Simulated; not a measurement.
All numbers below come from an electronic-structure code, DFT PBE, scalar-relativistic, plane waves, PAW. Settings: cutoff 420 eV, Γ-centred meshes spaced at most about 0.3 Å⁻¹, and about 0.25 Å⁻¹ or finer for metals (2π included), Gaussian smearing. No spin polarisation.

All energies are static (0 K, no zero-point motion).

Problem. Which of these relaxed structures of Sc3Mo is the lowest in energy?
A.

```
CELL_PARAMETERS angstrom
5.85269 0.00000 0.00000
-2.92634 5.06858 0.00000
0.00000 0.00000 2.75106
ATOMIC_POSITIONS crystal
Sc 0.50000 0.00000 0.00000
Sc 0.00000 0.50000 0.00000
Sc 0.50000 0.50000 0.00000
Mo 0.00000 0.00000 0.50000
```

B.

```
CELL_PARAMETERS angstrom
0.00000 3.44838 3.44838
3.44838 0.00000 3.44838
3.44838 3.44838 0.00000
ATOMIC_POSITIONS crystal
Sc 0.50000 0.50000 0.50000
Sc 0.25000 0.25000 0.25000
Sc 0.75000 0.75000 0.75000
Mo 0.00000 0.00000 0.00000
```

C.

```
CELL_PARAMETERS angstrom
5.52744 0.00000 0.00000
0.00000 5.52744 0.00000
0.00000 0.00000 5.52744
ATOMIC_POSITIONS crystal
Sc 0.00000 0.50000 0.25000
Sc 0.00000 0.50000 0.75000
Sc 0.25000 0.00000 0.50000
Sc 0.75000 0.00000 0.50000
Sc 0.50000 0.75000 0.00000
Sc 0.50000 0.25000 0.00000
Mo 0.00000 0.00000 0.00000
Mo 0.50000 0.50000 0.50000
```

D.

```
CELL_PARAMETERS angstrom
4.36745 0.00000 0.00000
0.00000 4.36745 0.00000
0.00000 0.00000 4.36745
ATOMIC_POSITIONS crystal
Sc 0.50000 0.00000 0.50000
Sc 0.00000 0.50000 0.50000
Sc 0.50000 0.50000 0.00000
Mo 0.00000 0.00000 0.00000
```

E.

```
CELL_PARAMETERS angstrom
5.11883 0.00000 0.00000
0.00000 5.11883 0.00000
0.00000 0.00000 5.11883
ATOMIC_POSITIONS crystal
Sc 0.50000 0.00000 0.00000
Sc 0.00000 0.50000 0.00000
Sc 0.00000 0.00000 0.50000
Mo 0.00000 0.00000 0.00000
```

Solution. D. The next of these, B, lies 22 meV/atom higher. Forms: D Cu3Au (L1_2) type, Pm-3m; B BiF3 (D0_3) type, Fm-3m; C A15 type, Pm-3n; A P6/mmm; E ReO3 type, Pm-3m. Counting all near atoms (those within 1.25 times the shortest distance at each site; a plus sign parts nearer from farther groups): D has Sc 12, Mo 12; B has Sc 8+6, Mo 8+6; C has Sc 2+12, Mo 12; A has Sc 6+4, Mo 2+12; E has Sc 2, Mo 6. All come from invented guesses. Even the lowest of the cells shown lies +0.17 eV/atom against the elements.

For metals, differences of a few meV/atom aren't resolved. Cells relaxed within their symmetry can be saddle points. Some structure types and database cells were kept out of the candidates from the start, so a known form may be missing.
